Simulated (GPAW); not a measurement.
Crystal: CuO.

```
CELL_PARAMETERS angstrom
2.55255 0.00000 0.00000
0.00000 2.55255 0.00000
0.00000 0.00000 2.55255
ATOMIC_POSITIONS crystal
Cu 0.00000 0.00000 0.00000
O 0.50000 0.50000 0.50000
```

Measurements of this composition are mostly on another form, of space group No. 15.

```yaml
Program: GPAW 26.7.0
Task: relaxation of cell and atoms
Functional: PW91
Potentials_or_basis: PAW data sets generated in the run's folder for this functional
Cutoff: 800 eV
Basis: pw
k_mesh: 10 × 10 × 10
Occupations: fermi-dirac, width 0.05 eV
Spin: no spin polarisation
```

At the start: pressure 21.8 GPa; volume 8.32 Å³/atom.

Task: Where does the relaxation end?

Result: Over 4 steps the energy falls by 56.6 meV/atom and the volume is 9.16 Å³/atom (+10.2 %); space group Pm-3m (No. 221, to 0.05 Å).

The path:
```tsv
step	energy change (eV)	largest force (eV/Å)	pressure (GPa)	volume (Å³)
1	0.0000	0.0000	21.83	16.63
2	-0.0493	0.0000	15.47	17.04
3	-0.1119	0.0000	1.63	18.17
4	-0.1133	0.0000	0.16	18.32
```

Final structure:
```cif
data_structure
_symmetry_space_group_name_H-M 'P 1'
_symmetry_Int_Tables_number 1
_cell_length_a 2.6363
_cell_length_b 2.6363
_cell_length_c 2.6363
_cell_angle_alpha 90.000
_cell_angle_beta 90.000
_cell_angle_gamma 90.000
_cell_volume 18.32
loop_
_atom_site_label
_atom_site_type_symbol
_atom_site_fract_x
_atom_site_fract_y
_atom_site_fract_z
_atom_site_occupancy
Cu1 Cu 0.00000 0.00000 0.00000 1
O1 O 0.50000 0.50000 0.50000 1
```

Caveat: with this Cu data set, volumes or pressures lay over 1.5 % or 2 GPa off other programs in two to four cells of ten; the real-space grid changes only in steps as the cell moves; an odd number of electrons without spin polarisation forces a metal; a magnetic or distorted state may lie lower; the run has no spin polarisation.

The PW91 cell relaxation behind this (2 atoms in its input) took 86 s on one thread of Arm Neoverse V1. The host was shared with other jobs.
